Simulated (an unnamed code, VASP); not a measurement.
# BAsH (armchair BAs ribbon N=4 H edges) in two plane-wave programs, part 2 of 2

One calculation is typed for both programs; each brings its own data sets. How far apart do they land? The cell is taken from a series of runs on this material, whose earlier steps may have relaxed, scaled, displaced or heated it; both programs get it as it stands.

VASP 6.6.1 and the unnamed code.

So far. Step 4 (Side by side): Known differences besides the potentials themselves: the data sets hold 76 valence electrons in the unnamed code (on its default PAW (the set named soft_2) files) and 36 in VASP. Total energies have different zeros and are not compared.

## Step 5: VASP: single point, LDA

Level of this step: LDA; plane waves and PAW (B, As, H) (VASP).

With cell and atoms fixed, the geometry can't cause a difference; cores, projectors, grids and the points listed under the comparison can.

Contents of INCAR:

```
SYSTEM = BAsH
PREC = Accurate
ENCUT = 420
EDIFF = 1E-06
NELM = 120
ISMEAR = -1
SIGMA = 0.05
LREAL = .FALSE.
ALGO = Normal
GGA = PW92
NBANDS = 30
LORBIT = 11
LWAVE = .FALSE.
LCHARG = .FALSE.
ISIF = 2
LASPH = .TRUE.
GGA_COMPAT = .FALSE.
EFERMI = MIDGAP
KPAR = 2
```

Contents of POSCAR:

```
BAsH
1.0
   14.6900000000      0.0000000000      0.0000000000
    0.0000000000      7.0000000000      0.0000000000
    0.0000000000      0.0000000000      5.8904156532
B As H
4 4 4
Direct
    0.3265265410      0.5000000000      0.0021032560
    0.5566571620      0.5000000000      0.0046796600
    0.4433636400      0.5000000000      0.5046796600
    0.6734942610      0.5000000000      0.5021032560
    0.3324049480      0.5000000000      0.3254416990
    0.5581302405      0.5000000000      0.3379386180
    0.4418905615      0.5000000000      0.8379386180
    0.6676158540      0.5000000000      0.8254416990
    0.7448581550      0.5000000000      0.4053093900
    0.2441565620      0.5000000000      0.4542892810
    0.2551626470      0.5000000000      0.9053093900
    0.7558642400      0.5000000000      0.9542892810
```

Contents of KPOINTS:

```
Automatic mesh
0
Gamma
1 1 11
0 0 0
```

The projector-augmented-wave data sets are B, As and H (LDA family, release 64).

Started as:

```sh
mpirun -np 2 vasp_std
```

Numbers of over 12 decimals in the logs are rounded to 6 here.

What it wrote:

```text
[banner, memory and clock lines left out]
running    2 mpi-ranks, on    1 nodes
[...]
|                                                                             |
|               ----> ADVICE to this user running VASP <----                  |
|                                                                             |
|     You enforced a specific xc type in the INCAR file but a different       |
|     [... a line on the potential file left out ...]
|     I HOPE YOU KNOW WHAT YOU ARE DOING!                                     |
|                                                                             |

 LDA part: xc-table for (Slater(with rela. corr.)+PW92), standard interpolation
 POSCAR, INCAR and KPOINTS ok, starting setup
[...]
entering main loop
       N       E                     dE             d eps       ncg     rms          rms(c)
DAV:   1     0.190265261731E+03    0.19027E+03   -0.10029E+04   360   0.711E+02
DAV:   2    -0.343507923136E+02   -0.22462E+03   -0.21426E+03   522   0.154E+02
DAV:   3    -0.642620237244E+02   -0.29911E+02   -0.29739E+02   450   0.630E+01
DAV:   4    -0.650599319137E+02   -0.79791E+00   -0.79584E+00   520   0.118E+01
[...]
DAV:  20    -0.600822466286E+02   -0.38360E-05   -0.37503E-07   326   0.192E-03    0.545E-04
DAV:  21    -0.600822477213E+02   -0.10926E-05   -0.97011E-08   306   0.978E-04    0.167E-04
DAV:  22    -0.600822485324E+02   -0.81111E-06   -0.63910E-08   318   0.668E-04
   1 F= -.60082249E+02 E0= -.60082249E+02  d E =-.528076E-07
```

Parts of OUTCAR (step 5):

```text
  Total       -3.4350417      0.9163657     -5.0829839      0.0000000      0.0000000      0.0000000
  in kB       -9.0860855      2.4238940    -13.4450847      0.0000000      0.0000000      0.0000000
  external PRESSURE =      -6.7024254 kB  Pullay stress =       0.0000000 kB

 POSITION                                       TOTAL-FORCE (eV/Angst)
 -----------------------------------------------------------------------------------
      4.79667      3.50000      0.01239         0.385223      0.000000      0.197146
      8.17729      3.50000      0.02757        -0.018468      0.000000     -0.028264
      6.51301      3.50000      2.97277         0.018468      0.000000     -0.028264
      9.89363      3.50000      2.95760        -0.385223      0.000000      0.197146
      4.88303      3.50000      1.91699         0.342539      0.000000     -0.176418
      8.19893      3.50000      1.99060        -0.017773      0.000000      0.029583
      6.49137      3.50000      4.93581         0.017773      0.000000      0.029583
      9.80728      3.50000      4.86219        -0.342539      0.000000     -0.176418
     10.94197      3.50000      2.38744         0.065577      0.000000     -0.055121
      3.58666      3.50000      2.67595         0.001105      0.000000      0.033073
      3.74834      3.50000      5.33265        -0.065577      0.000000     -0.055121
     11.10365      3.50000      5.62116        -0.001105      0.000000      0.033073
 -----------------------------------------------------------------------------------
    total drift:                                0.000000     -0.000000     -0.001151

  FREE ENERGIE OF THE ION-ELECTRON SYSTEM (eV)
  ---------------------------------------------------
  free  energy   TOTEN  =       -60.0822485324 eV

  energy  without entropy=      -60.0822484796  energy(sigma->0) =      -60.08224851

[... 1 part as in an earlier step ...]

[... 2 further parts left out ...]
[key lines of the parts left out:]
E-fermi :  -2.3214
```

## Step 6: unnamed code: single point, LDA

The same cell, functional (in two slightly different forms), mesh and smearing now go to the unnamed code, which takes its cutoff from its data sets.

The cell is taken from a series of runs on this material, whose earlier steps may have relaxed, scaled, displaced or heated it; both programs get it as it stands.

Contents of input.yaml:

```yaml
crystal:
  lattice:
    - [14.69, 0.0, 0.0]
    - [0.0, 7.0, 0.0]
    - [0.0, 0.0, 5.8904156532]
  atoms:
    - { symbol: B, position: [0.326526541, 0.5, 0.002103256] }
    - { symbol: B, position: [0.556657162, 0.5, 0.00467966] }
    - { symbol: As, position: [0.332404948, 0.5, 0.325441699] }
    - { symbol: As, position: [0.558130241, 0.5, 0.337938618] }
    - { symbol: H, position: [0.744858155, 0.5, 0.40530939] }
    - { symbol: H, position: [0.244156562, 0.5, 0.454289281] }
    - { symbol: B, position: [0.44336364, 0.5, 0.50467966] }
    - { symbol: B, position: [0.673494261, 0.5, 0.502103256] }
    - { symbol: As, position: [0.441890562, 0.5, 0.837938618] }
    - { symbol: As, position: [0.667615854, 0.5, 0.825441699] }
    - { symbol: H, position: [0.255162647, 0.5, 0.90530939] }
    - { symbol: H, position: [0.75586424, 0.5, 0.954289281] }
kpoints:
  mp_grid: { grid: [1, 1, 11] }
  band_path: { path: ["Γ", Z], npoints: 50 }
scf:
  occupations: { method: fermi_dirac, width: 0.05 }
hamiltonian:
  xc: lda
```

Started as:

```sh
dft run input.yaml --threads 8 --pin off --max-ram 16384MiB --backend cpu --events-out ev --progress --plain --runs-dir out
```

What it wrote:

```text
[...]
Crystal: 12 atoms, lattice volume = 605.711 Å³
Basis set: ecut = 420 eV, 11829 PW (Γ)
Bands: 50, of which v1, the nominal top of the filled ones, is band 38 counted from 1 (37 counted from 0)
Symmetry: 4 space group operations
[...]
k-points: 6 of 11 (time reversal used)
[...]
--- Band table (eV; the first three rows and the last of 6) ---
  k-point 0: bands = [... 34 lower, -4.1873, -3.9869, -2.3973, -2.2812, -0.6706, -0.5544, 1.3370, 1.5284, ... 8 higher]
  k-point 1: bands = [... 34 lower, -4.2459, -3.9624, -2.5720, -2.3306, -0.5266, -0.4687, 1.3498, 1.4751, ... 8 higher]
  k-point 2: bands = [... 34 lower, -4.4383, -3.8906, -2.9492, -2.4686, -0.4429, -0.0128, 1.3451, 1.3599, ... 8 higher]
  k-point 5: bands = [... 34 lower, -4.5186, -4.1952, -3.3712, -3.1459, 0.1274, 0.4029, 1.0048, 1.1549, ... 8 higher]
[key lines of the parts left out:]
SCF converged after 8 iterations
Free energy (F): -19751.024555 eV
Fermi energy:    -1.465820 eV
```

Wall time 8.3 s (8 threads of Intel Xeon Platinum 8488C (Sapphire Rapids), shared host); peak memory 2.1 GiB.

## Step 7: Differences

What differs besides the data sets and the points named for the pairs above, as far as they apply: the data sets hold 76 valence electrons in the unnamed code (on its default PAW (the set named soft_2) files) and 36 in VASP; VASP's log shows a relativistic correction to its local exchange, the unnamed code's none. Total energies have different zeros and are not compared.

Both answers:

```csv
quantity,unnamed code,VASP,difference
gap on the k mesh (eV),1.611,1.606,+0.005
```

A gap on the mesh is an upper bound, since the band edges may lie between its points.

## Step 8: VASP: single point, PBEsol

A single point takes one fixed geometry, so differences don't come from the geometry; what else differs is listed under the comparison.

INCAR, as its differences from that of step 5:

```diff
@@ -9,3 +9,3 @@
 ALGO = Normal
-GGA = PW92
+GGA = PS
 NBANDS = 30
```

POSCAR is that of step 5.

KPOINTS is that of step 5.

Potentials, in the order of the species: B, As and H (PBE family, release 64).

Started as:

```sh
mpirun -np 2 vasp_std
```

What it wrote:

```text
[banner, memory and clock lines left out]
running    2 mpi-ranks, on    1 nodes
[...]
[... a notice as in an earlier step ...]

 LDA part: xc-table for (Slater+PW92), standard interpolation
 POSCAR, INCAR and KPOINTS ok, starting setup
[...]
entering main loop
       N       E                     dE             d eps       ncg     rms          rms(c)
DAV:   1     0.192844661042E+03    0.19284E+03   -0.10032E+04   360   0.711E+02
DAV:   2    -0.314100853981E+02   -0.22425E+03   -0.21398E+03   516   0.154E+02
DAV:   3    -0.605639039148E+02   -0.29154E+02   -0.28982E+02   450   0.621E+01
DAV:   4    -0.613180418066E+02   -0.75414E+00   -0.75215E+00   520   0.114E+01
[...]
DAV:  20    -0.570730696845E+02   -0.33827E-05   -0.29055E-07   306   0.162E-03    0.263E-04
DAV:  21    -0.570730706942E+02   -0.10098E-05   -0.78687E-08   326   0.765E-04    0.111E-04
DAV:  22    -0.570730712150E+02   -0.52079E-06   -0.35004E-08   298   0.510E-04
   1 F= -.57073071E+02 E0= -.57073071E+02  d E =-.472615E-07
```

From OUTCAR (step 8):

```text
  Total       -0.8348218      0.8980923     -1.6724368      0.0000000      0.0000000      0.0000000
  in kB       -2.2082009      2.3755588     -4.4237901      0.0000000      0.0000000      0.0000000
  external PRESSURE =      -1.4188108 kB  Pullay stress =       0.0000000 kB

 POSITION                                       TOTAL-FORCE (eV/Angst)
 -----------------------------------------------------------------------------------
      4.79667      3.50000      0.01239         0.189327      0.000000      0.081851
      8.17729      3.50000      0.02757        -0.011962      0.000000     -0.005124
      6.51301      3.50000      2.97277         0.011962      0.000000     -0.005124
      9.89363      3.50000      2.95760        -0.189327      0.000000      0.081851
      4.88303      3.50000      1.91699         0.188832      0.000000     -0.081181
      8.19893      3.50000      1.99060        -0.015805      0.000000      0.020503
      6.49137      3.50000      4.93581         0.015805      0.000000      0.020503
      9.80728      3.50000      4.86219        -0.188832      0.000000     -0.081181
     10.94197      3.50000      2.38744         0.112910      0.000000     -0.067765
      3.58666      3.50000      2.67595        -0.064224      0.000000      0.051717
      3.74834      3.50000      5.33265        -0.112910      0.000000     -0.067765
     11.10365      3.50000      5.62116         0.064224      0.000000      0.051717
 -----------------------------------------------------------------------------------
    total drift:                                0.000000     -0.000000     -0.001204

  FREE ENERGIE OF THE ION-ELECTRON SYSTEM (eV)
  ---------------------------------------------------
  free  energy   TOTEN  =       -57.0730712150 eV

  energy  without entropy=      -57.0730711678  energy(sigma->0) =      -57.07307119

[... 2 parts as in an earlier step ...]

[... 1 further part left out ...]
[key lines of the parts left out:]
E-fermi :  -2.2156
```

## Step 9: unnamed code: single point, PBEsol

The same cell, functional, mesh and smearing now go to the unnamed code, which takes its cutoff from its data sets.

The cell is taken from a series of runs on this material, whose earlier steps may have relaxed, scaled, displaced or heated it; both programs get it as it stands.

input.yaml, as its differences from that of step 6:

```diff
@@ -24,2 +24,2 @@
 hamiltonian:
-  xc: lda
+  xc: pbesol
```

Started as:

```sh
dft run input.yaml --threads 8 --pin off --max-ram 16384MiB --backend cpu --events-out ev --progress --plain --runs-dir out
```

What it wrote:

```text
[...]
Crystal: 12 atoms, lattice volume = 605.711 Å³
Basis set: ecut = 420 eV, 11829 PW (Γ)
Bands: 50, of which v1, the nominal top of the filled ones, is band 38 counted from 1 (37 counted from 0)
Symmetry: 4 space group operations
[...]
k-points: 6 of 11 (time reversal used)
[...]
--- Band table (eV; the first three rows and the last of 6) ---
  k-point 0: bands = [... 34 lower, -4.0187, -3.8294, -2.2430, -2.1218, -0.5012, -0.3809, 1.5166, 1.6859, ... 8 higher]
  k-point 1: bands = [... 34 lower, -4.0795, -3.8050, -2.4172, -2.1718, -0.3513, -0.2991, 1.5301, 1.6423, ... 8 higher]
  k-point 2: bands = [... 34 lower, -4.2774, -3.7335, -2.7940, -2.3112, -0.2634, 0.1582, 1.5233, 1.5474, ... 8 higher]
  k-point 5: bands = [... 34 lower, -4.3641, -4.0405, -3.2149, -2.9900, 0.3178, 0.5942, 1.1832, 1.3245, ... 8 higher]
[key lines of the parts left out:]
SCF converged after 8 iterations
Free energy (F): -19920.786224 eV
Fermi energy:    -1.301207 eV
```

Wall time 7.3 s (8 threads of Intel Xeon Platinum 8488C (Sapphire Rapids), shared host); peak memory 2.1 GiB.

## Step 10: Side by side

What differs besides the data sets and the points named for the pairs above, as far as they apply: the data sets hold 76 valence electrons in the unnamed code (on its default PAW (the set named soft_2) files) and 36 in VASP; the unnamed code makes its cores anew for this functional, VASP keeps those of its PBE data sets. Total energies have different zeros and are not compared.

Both answers:

```csv
quantity,unnamed code,VASP,difference
gap on the k mesh (eV),1.621,1.616,+0.005
```

A gap on the mesh is an upper bound, since the band edges may lie between its points.

## Step 11: Results

| Property | Result |
| --- | --- |
| difference in gap on the k mesh (single point, PBE) | 0.0045 eV |
| difference in gap on the k mesh (single point, LDA) | 0.0048 eV |
| difference in gap on the k mesh (single point, PBEsol) | 0.0048 eV |

**Reading.** The difference in gap on the k mesh is 0.0048 eV (single point, PBEsol), within the 0.08 eV picked in this series as the mark of a large difference. The data sets hold unlike numbers of valence electrons (76 in the unnamed code and 36 in VASP), so part of the differences may come from the potentials. 3 further pairs of this series are not shown here. How closely two codes agree says nothing of how well the functional describes the real material.

[Lines on the potential files, build, host, timing and source positions are cut from VASP's logs without a mark.]

[Logs are printed without paths, hosts, clocks, repeated set-up lines and the standing remarks that a program may print on its own settings, such as how far it seeks lower states.]

[Hosts, paths, dates, database ids (printed as entryN), source tags and the programs' standing remarks are cut or masked in the printed files.]

[VASP runs that did not converge can be left out without a line of their own.]
